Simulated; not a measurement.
## Pressure against volume in Ca3As

It was reached by relaxing an invented guess, and it needn't be the stable form of this composition.

Level of theory: DFT PBE, scalar-relativistic, plane waves, PAW. Plane waves to 420 eV, a 10×10×10 mesh through Γ for the 4-atom cell and 0.10 eV Gaussian smearing; no spin polarisation.

```
Ca As
1.0
    -2.08316    2.88131    6.22715
     2.08316   -2.88131    6.22715
     2.08316    2.88131   -6.22715
Ca As
3 1
Direct
  0.16161 0.16161 0.00000
  0.83839 0.83839 0.00000
  0.50000 0.50000 0.00000
  0.00000 0.50000 0.50000
```

The cell was set to several volumes, with shape and atoms relaxed at each where symmetry leaves them free. Pressure is positive in compression, and energies count from the lowest row. No row has a gap on its mesh.

| row | V (Å³/atom) | P (GPa) | ΔE (meV/atom) |
| --- | --- | --- | --- |
| 1 | 32.892 | 3.45 | 43.8 |
| 2 | 34.013 | ? | ? |
| 3 | 35.134 | 1.47 | 9.9 |
| 4 | 36.256 | 0.68 | 2.3 |
| 5 | 37.377 | 0.00 | 0.0 |
| 6 | 38.498 | -0.60 | 2.1 |
| 7 | 39.619 | -1.10 | 8.1 |
| 8 | 41.115 | -1.66 | 21.1 |

Task: Find B = −V·ΔP/ΔV from rows 4 and 6 and from rows 1 and 3, and from the two its slope B′ and its value B0 at zero pressure.

Result: Rows 4 and 6 give −(36.256 + 38.498)/2 × (-0.60 − (0.68))/(38.498 − 36.256) = 21.3 GPa at a mean pressure of 0.04 GPa. Rows 1 and 3 give −(32.892 + 35.134)/2 × (1.47 − (3.45))/(35.134 − 32.892) = 30.0 GPa at a mean pressure of 2.46 GPa. So B′ = (30.0 − 21.3)/(2.46 − (0.04)) = 3.60 and B0 = 21.3 − 3.60 × (0.04) = 21.2 GPa. A third-order Birch–Murnaghan fit to all the energies gives B0 = 21.2 GPa and B′ = 4.0.

Task: Estimate the pressure and energy of row 2.

Result: From row 5, V0 = 37.377 × (1 + (0.00)/21.2) = 37.377 Å³/atom. Murnaghan's form P = (B0/B′)·[(V0/V)^B′ − 1] gives (21.2/3.60) × [(37.377/34.013)^3.60 − 1] = 2.38 GPa; the computed pressure is 2.39 GPa, so the estimate is off by -0.01 GPa. The work of compression from row 3, with the mean of the two pressures, gives ΔE = 9.9 + (2.38 + 1.47)/2 × (35.134 − 34.013)/160.2 × 1000 = 23.4 meV/atom (1 eV/Å³ = 160.2 GPa); the computed value is 23.4 meV/atom.

An odd number of electrons in the primitive cell allows no gap without spin; a larger cell or a magnetic state could open one. The cell is a metal run without spin; a magnetic state may lie lower. All volumes keep the k mesh of the relaxed cell. Symmetry constrained the relaxation, so the result can be a saddle point.

Wall-clock times with 4 atoms in the input, where recorded: PBE cell relaxation (2 runs), 2.5 to 8.9 min each; PBE fixed-volume relaxation (7 runs), 4.3 to 6.3 min each. They ran on one thread of AMD EPYC (Zen 3). Launch command: `dft run input.yaml --threads 1 --pin off --max-ram 2560MiB --backend cpu --events-out ev --progress --plain --runs-dir out`. This isn't a like-for-like benchmark. The hosts were shared, so the times are rough. The program was a development build.
